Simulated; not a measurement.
## Th3N4

**The experiment.** The Crystallography Open Database holds a cell as deposited of trigonal Th3N4 (space group R-3m), temperature not stated (1971): a, c = 3.875, 27.390 Å, 16.96 Å³/atom.

The computed numbers are results of PBE, scalar-relativistic (no spin polarisation) in a plane-wave PAW code at 420 eV, Γ-centred 8×8×8 mesh, 0.05 eV Gaussian smearing. The datasets are the program's generated set soft_2.

```cif
data_structure
_symmetry_space_group_name_H-M 'R-3m:H'
_symmetry_Int_Tables_number 166
_cell_length_a 3.8787
_cell_length_b 3.8787
_cell_length_c 27.4808
_cell_angle_alpha 90.000
_cell_angle_beta 90.000
_cell_angle_gamma 120.000
_cell_volume 358.04
loop_
_atom_site_label
_atom_site_type_symbol
_atom_site_symmetry_multiplicity
_atom_site_Wyckoff_symbol
_atom_site_fract_x
_atom_site_fract_y
_atom_site_fract_z
_atom_site_occupancy
Th1 Th 3 a 0.00000 0.00000 0.00000 1
Th2 Th 6 c 0.33333 0.66667 0.88853 1
N1 N 6 c 0.33333 0.66667 0.79925 1
N2 N 6 c 0.66667 0.33333 0.71027 1
```

The start was a prototype's sites filled with these elements; the Crystallography Open Database holds the compound in this structure.

The cell above was scaled in volume, and shape and atoms were relaxed at each volume within its symmetry. Energies are counted from the cell above.

```tsv
V (Å³/atom)	ΔE (meV/atom)	P (GPa)
16.11	24.2	8.6
16.37	12.5	6.1
16.71	3.0	2.9
17.05	0.0	0.0
17.39	2.9	-2.7
17.73	11.1	-5.1
18.24	32.5	-8.3
18.75	63.3	-11.0
```

(1) What do the points give for the equilibrium volume, the bulk modulus and its pressure derivative (third-order Birch–Murnaghan)?

Answer:

(1) V0 = 17.05 Å³/atom, B0 = 138 GPa, B0′ = 3.8.

B0·V0 = 138.1 GPa × 17.05 Å³ = 14.69 eV/atom sets the scale: near the minimum ΔE ≈ ½ B0 V0 x², with x = V/V0 − 1, and a pressure of 1.4 GPa squeezes the volume by about 1 %. At the ends of the curve: x = −5.5 % predicts 22.1 meV/atom and the run gives 24.2; x = +10.0 % predicts 73.7 meV/atom and the run gives 63.3. Compression costs more and expansion less than the parabola says, since the crystal stiffens as it shrinks; B0′ measures that.

**Against experiment.** PBE gives 3.879, 27.481 Å and 17.05 Å³/atom, +0.5 % in volume (+0.2 % in length) from the database's cell. Agreement this close is partly luck: the calculation is for a static lattice, the crystal has zero-point motion and thermal expansion.

No spin–orbit coupling, a notable omission for heavy elements.

Wall times with 7 atoms in the input, where recorded: PBE fixed-volume relaxation (7 runs), 26 to 33 s each; PBE single point, 35 s. They ran on 4 threads of Arm Neoverse V2. Launch command: `dft run input.yaml --threads 4 --pin off --max-ram 6144MiB --backend cpu --events-out ev --progress --plain --runs-dir out`. This isn't a like-for-like benchmark. The hosts were shared, and the program was a development build.
